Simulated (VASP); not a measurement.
CaC2 in VASP: the effect of strain

Crystal: CaC2.

```
Ca C
1.0
     3.63964    0.00000    0.00000
     0.00000    3.63964    0.00000
     0.00000    0.00000    4.80492
Ca C
1 2
Direct
  0.00000 0.00000 0.00000
  0.50000 0.50000 0.00000
  0.00000 0.00000 0.50000
```

The cell was built by a generator and needn't be a form met in nature.

The cell isn't the ideal one: strain = -0.04.

Alike in all runs:

```yaml
Program: VASP 6.6.1
Task: single point
Functional: PBE
Potentials_or_basis: VASP PAW PBE potentials, release 64 (Ca_sv, C)
Cutoff: 520 eV
k_mesh: 7 × 7 × 6
Occupations: fermi-dirac, width 0.05 eV
Spin: no spin polarisation
Strain_kind: uniaxial_z
Further_INCAR_settings: ALGO = Normal; EDIFF = 1e-07
```

| strain | pressure (GPa) |
| --- | --- |
| -0.04 | ? |
| -0.02 | -2.6 |
| -0.01 | -3.0 |
| 0 | -3.3 |
| 0.01 | -3.6 |
| 0.02 | -3.8 |
| 0.04 | -4.2 |

Problem. What does the run with strain -0.04 give?

Solution. Pressure -1.9 GPa.

Worked out: A parabola through the other rows of the pressure, of slope -46.5 GPa per unit of strain there, extrapolates to -1.8 GPa, against the run's -1.9.

Time and hardware: 7 timed runs behind this (PBE single point; inputs of 3 atoms) took 40 to 67 s of wall time each (median 43 s), on one MPI rank of Intel Xeon Platinum 8259CL (Skylake/Cascade Lake). Launch command: `mpirun -np 1 vasp_std > vasp.out`. The hosts were shared, so the times are rough.
